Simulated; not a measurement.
# VO, rocksalt type: one geometry, two states

An SCF can end in more than one state. Here VO, rocksalt type, a known structure type filled with other elements, at an estimated volume, is run from each state found earlier: which lies lowest, and what else changes?

Program: an electronic-structure code. Level of theory: DFT, PBE, with U_eff = 1.97 eV on V d, plane waves, PAW. These are calculated values, not measurements.

## (1) The structure

It takes space group Fm-3m (No. 225, cubic). The conventional cell has a = 4.402 Å, b = 4.402 Å, c = 4.402 Å, α = 90.00°, β = 90.00°, γ = 90.00°. V (site symmetry m-3m) has 6 O at 2.20 Å as nearest neighbours. Around O (site symmetry m-3m) lie 6 V at 2.20 Å.

The coordinates stand in the input below.

The states: A, V1 up, V2 up (collinear spin); B, V1 up, V2 down (collinear spin). Each run reads its own saved solution as saved_state.

## (2) Run from state A

input.yaml reads:

```yaml
crystal:
  lattice:
    - [4.40163013, 2.20081506, 2.20081506]
    - [2.20081506, 4.40163013, 2.20081506]
    - [2.20081506, 2.20081506, 4.40163013]
  atoms:
    - { symbol: V, position: [0.0, 0.0, 0.0], spin: 3.0 }
    - { symbol: V, position: [0.5, 0.5, 0.5], spin: 3.0 }
    - { symbol: O, position: [0.25, 0.25, 0.25] }
    - { symbol: O, position: [0.75, 0.75, 0.75] }
kpoints:
  mp_grid: { grid: [7, 7, 7], shift: [0, 0, 0] }
magnetization:
  spin_polarized: true
scf:
  occupations: { method: fermi_dirac }
  lower_state_search: "off"
  max_iter: 200
hamiltonian:
  pseudopotentials: { kind: paw }
  xc: pbe
  hubbard:
    projectors: all-electron-ortho-atomic
    sites: [{ species: V, l: d, u_eff: 1.97 }]
basis:
  ecutwfc: 420
  fft_grid_basis: typed
output:
  forces: true
  stress: true
  eigenvalues: true
  bader: true
  populations: true
  elf: true
  write_potential: true
  volumetric_format: npy
  dos:
    e_range: [-12, 8]
    de: 0.05
    projected: { site_lists: { O: [O], V: [V] } }
checkpoint:
  read: saved_state
```

Standard output (excerpt; [...] marks lines left out):

```text
Warning: checkpoint.read: basis.xc_grid differs: saved 1, current 2 (points along each axis for each point of the dense box; where the key is left out runs that use forces, runs that use the stress, dielectric runs by a finite field, finite-displacement phonons, runs of [...]
Warning: RAYON_NUM_THREADS=1 ignored (pool sized by the plan → 1); use --threads N
V: projections on atomic orbitals take those of the free atom [Ne] 3s2 3p6 3d3 4s2, of charge +0.00 (hamiltonian.pseudopotentials.projection_atoms); the dataset's partial waves leave at most 5.8e-7 of an orbital's norm unspanned inside its sphere
O: projections on atomic orbitals take those of the free atom [He] 2s2 2p4, of charge +0.00 (hamiltonian.pseudopotentials.projection_atoms); the dataset's partial waves leave at most 1.9e-8 of an orbital's norm unspanned inside its sphere
[...]
Pseudopotentials: kind: paw
Pseudopotential: V, paw, valence charge 13, recommended cutoff 420 eV (normal), V.paw
Pseudopotential: O, paw, valence charge 6, recommended cutoff 420 eV (normal), O.paw
Functional definition: PBE
[...]
Crystal: 4 atoms, lattice volume = 42.639 Å³
Basis set: ecut = 420 eV, 821 PW (Γ), exchange–correlation on 80×80×80 points (8 copies of the dense FFT grid, shifted against one another)
Bands: 27, of which v1, the nominal top of the filled ones, is band 19 counted from 1 (18 counted from 0)
Symmetry: 24 space group operations
Space group: Fm-3m (ITA 225), of the structure as read, at distance tolerance 3.5e-5 Å
[...]
SCF converged after 7 iterations
Magnetization: 5.9899 μB (21.9950 up, 16.0050 down)
Absolute magnetization: 5.9920 μB (∫|ρ↑−ρ↓|, with the PAW one-centre terms)
Spin contamination: 0.0099 ħ² per cell (⟨S²⟩ above its minimum at these occupations)
Per-site moments (μB) at R_I (Å): [(2.3020239560737084, 0.9078362153437499), (2.3020239560737084, 0.9078362153437499), (0.06506184506785703, 0.9078362153437499), (0.06506184506785703, 0.9078362153437499)]
Free energy (F): -6958.780055 eV
[...]
E sigma→0 (E₀):  -6958.777261 eV
Entropy (-TS):   -0.005588 eV (-1.397 meV/atom)
Fermi energy:    14.728618 eV
[...]
--- Forces (eV/Å), atoms counted from 1 ---
  atom   1  V      0.00000000     0.00000000     0.00000000
  atom   2  V     -0.00000000     0.00000000    -0.00000000
  atom   3  O      0.00000000     0.00000000     0.00000000
  atom   4  O      0.00000000     0.00000000     0.00000000
[...]
--- Stress (GPa, compression-positive) ---
        3.439687       0.000784       0.000784
        0.000784       3.439687       0.000784
        0.000784       0.000784       3.439687
  P = ⅓ Tr σ = 3.4397 GPa (34.397 kbar)
--- Band table (eV; the first three rows and the last of 88) ---
[... band rows left out ...]
[...]
Occupation matrices written to <dir>
--- Löwdin populations: 4 sites ---
  site symbol       q [e]    m [muB]
     0      V     12.0112     2.9345
     1      V     12.0112     2.9345
     2      O      6.9043     0.0433
     3      O      6.9043     0.0433
  spilling = 0.004448 (of n_electrons = 38.000000)
--- Bader charges: 4 sites ---
  site symbol  charge [e]  shift [e]    m [muB]
     0      V      1.4270     0.0029     2.7374
     1      V      1.4270     0.0029     2.7374
     2      O     -1.4270     0.0029     0.2575
     3      O     -1.4270     0.0029     0.2575
  estimated error of the sums over rays = 3.9e-4 e
```

It took 29 s on 1 thread of an Arm CPU, shared host; peak memory 0.45 GiB.

## (3) State A: levels and charges

Counts of states in windows (eV from the Fermi level; tetrahedra), total and projected:

```
from    to  total    up  down   O p   V d
-9.0  -8.0   0.30  0.30  0.00  0.19  0.07
-8.0  -7.0   2.02  1.45  0.56  1.45  0.30
-7.0  -6.0   3.10  1.59  1.51  2.39  0.48
-6.0  -5.0   5.82  2.51  3.31  4.81  0.88
-5.0  -4.0   0.77  0.15  0.62  0.69  0.06
-4.0  -3.0   0.24  0.24  0.00  0.03  0.21
-3.0  -2.0   0.83  0.83  0.00  0.11  0.71
-2.0  -1.0   2.00  2.00  0.00  0.24  1.74
-1.0   0.0   2.92  2.92  0.00  0.28  2.62
 0.0   1.0   0.20  0.04  0.17  0.01  0.17
 1.0   2.0   2.04  1.38  0.67  0.08  1.73
```

On the mesh the valence top lies at -0.48 eV and the conduction bottom at 0.12 eV on this scale. The bands computed are complete only to about 2.6 eV above the Fermi level.

By element, from the tables in the log (a charge is positive for electrons lost): Löwdin charges also hold the electrons that the projection spills.

```
element  atoms  Bader charge (e)  Bader volume (Å³)  Löwdin charge (e)  Bader moment, size (μB)
      V      2             +1.43                9.9              +0.99                     2.74
      O      2             -1.43               11.4              -0.90                     0.26
```

The Löwdin projection spills 0.4 % of the electrons and depends on the orbitals chosen; where it disagrees with Bader's partition, neither is an observable.

Eigenvalues of the corrected shells' occupation matrices:

```
atom  shell  spin               eigenvalues
  V1      d    up  0.15 0.15 0.99 0.99 0.99
  V1      d  down  0.04 0.04 0.04 0.12 0.12
  V2      d    up  0.15 0.15 0.99 0.99 0.99
  V2      d  down  0.04 0.04 0.04 0.12 0.12
```

The main site moments: V1 up, V2 up.

## (4) State B: the run

input.yaml, as its differences from that of step 2:

```diff
@@ -7,3 +7,3 @@
     - { symbol: V, position: [0.0, 0.0, 0.0], spin: 3.0 }
-    - { symbol: V, position: [0.5, 0.5, 0.5], spin: 3.0 }
+    - { symbol: V, position: [0.5, 0.5, 0.5], spin: -3.0 }
     - { symbol: O, position: [0.25, 0.25, 0.25] }
@@ -12,2 +12,13 @@
   mp_grid: { grid: [7, 7, 7], shift: [0, 0, 0] }
+  band_path:
+    path:
+      - [0.0, 0.0, 0.0]
+      - [0.5, 1.0, 0.5]
+      - [0.875, 1.25, 0.875]
+      - [1.125, 1.125, 0.75]
+      - [0.0, 0.0, 0.0]
+      - [1.0, 1.0, 1.0]
+      - [1.0, 1.25, 0.75]
+      - [0.5, 1.0, 0.5]
+    npoints: 8
 magnetization:
```

Standard output (excerpt; [...] marks lines left out):

```text
Warning: checkpoint.read: basis.xc_grid differs: saved 1, current 2 (points along each axis for each point of the dense box; where the key is left out runs that use forces, runs that use the stress, dielectric runs by a finite field, finite-displacement phonons, runs of [...]
Warning: RAYON_NUM_THREADS=1 ignored (pool sized by the plan → 1); use --threads N
V: projections on atomic orbitals take those of the free atom [Ne] 3s2 3p6 3d3 4s2, of charge +0.00 (hamiltonian.pseudopotentials.projection_atoms); the dataset's partial waves leave at most 5.8e-7 of an orbital's norm unspanned inside its sphere
O: projections on atomic orbitals take those of the free atom [He] 2s2 2p4, of charge +0.00 (hamiltonian.pseudopotentials.projection_atoms); the dataset's partial waves leave at most 1.9e-8 of an orbital's norm unspanned inside its sphere
[...]
[... 3 set-up lines as earlier in the session ...]
[...]
Fermi energy:    14.985776 eV
[...]
--- Forces (eV/Å), atoms counted from 1 ---
  atom   1  V     -0.00000000     0.00000000     0.00000000
  atom   2  V     -0.00000000     0.00000000     0.00000000
  atom   3  O      0.00000002     0.00000002     0.00000002
  atom   4  O     -0.00000002    -0.00000002    -0.00000002
[...]
--- Stress (GPa, compression-positive) ---
       -2.452571      -4.163104      -4.163104
       -4.163104      -2.452571      -4.163104
       -4.163104      -4.163104      -2.452571
  P = ⅓ Tr σ = -2.4526 GPa (-24.526 kbar)
--- Band table (eV; the first three rows and the last of 88) ---
[... band rows left out ...]
[...]
Occupation matrices written to <dir>
--- Löwdin populations: 4 sites ---
  site symbol       q [e]    m [muB]
     0      V     12.0219     2.8465
     1      V     12.0219    -2.8465
     2      O      6.8931    -0.0000
     3      O      6.8931    -0.0000
  spilling = 0.004475 (of n_electrons = 38.000000)
--- Bader charges: 4 sites ---
  site symbol  charge [e]  shift [e]    m [muB]
     0      V      1.4366     0.0029     2.6397
     1      V      1.4366     0.0029    -2.6397
     2      O     -1.4366     0.0029     0.0000
     3      O     -1.4366     0.0029     0.0000
  estimated error of the sums over rays = 4.0e-4 e
```

Wall time 33 s (1 thread of an Arm CPU, shared host); peak memory 0.46 GiB.

## (5) What state B looks like

Counts of states in windows (eV from the Fermi level; tetrahedra), total and projected:

```
from    to  total    up  down   O p   V d
-9.0  -8.0   0.40  0.20  0.20  0.27  0.08
-8.0  -7.0   3.08  1.54  1.54  2.28  0.42
-7.0  -6.0   3.80  1.90  1.90  2.96  0.69
-6.0  -5.0   4.51  2.25  2.25  3.78  0.64
-5.0  -4.0   0.21  0.10  0.10  0.19  0.02
-4.0  -3.0   0.07  0.03  0.03  0.01  0.06
-3.0  -2.0   1.82  0.91  0.91  0.22  1.57
-2.0  -1.0   3.69  1.84  1.84  0.42  3.24
-1.0   0.0   0.42  0.21  0.21  0.04  0.37
 0.0   1.0   0.02  0.01  0.01  0.00  0.00
 1.0   2.0   3.71  1.86  1.86  0.20  3.12
 2.0   3.0   4.46  2.23  2.23  0.32  3.73
```

On the mesh the valence top lies at -0.96 eV and the conduction bottom at 0.48 eV on this scale. The bands computed are complete only to about 3.2 eV above the Fermi level.

Gathered by element (positive charge: electrons given up): Löwdin charges also hold the electrons that the projection spills.

```
element  atoms  Bader charge (e)  Bader volume (Å³)  Löwdin charge (e)  Bader moment, size (μB)
      V      2             +1.44                9.9              +0.98                     2.64
      O      2             -1.44               11.4              -0.89                     0.00
```

Löwdin charges rest on a small set of atomic orbitals that misses 0.4 % of the electrons, so they need not add up to the cell's charge and can differ from Bader's even in sign.

Eigenvalues of the corrected shells' occupation matrices:

```
atom  shell  spin               eigenvalues
  V1      d    up  0.15 0.15 0.97 0.98 0.98
  V1      d  down  0.06 0.06 0.06 0.12 0.12
  V2      d    up  0.06 0.06 0.06 0.12 0.12
  V2      d  down  0.15 0.15 0.97 0.98 0.98
```

The main site moments: V1 up, V2 down.

## (6) Results

```
state  free energy (meV/atom)  largest site moment (μB)  size of the net moment (μB/cell)  gap (eV)  pressure (GPa)  largest force (eV/Å)  SCF cycles
    A                   128.2                      2.30                              5.99      0.60             3.4                  0.00           7
    B                     0.0                      2.24                              0.00      1.43            -2.5                  0.00           9
```

What this shows: State B lies lowest, 128.2 meV per atom under state A. Gaps that take in a band path and gaps read on the mesh alone aren't sampled alike. At the same volume their pressures differ by 5.9 GPa. Every run converged, so convergence alone does not show that a state is the lowest.

Caveats: a band edge lies within two smearing widths of the Fermi level.
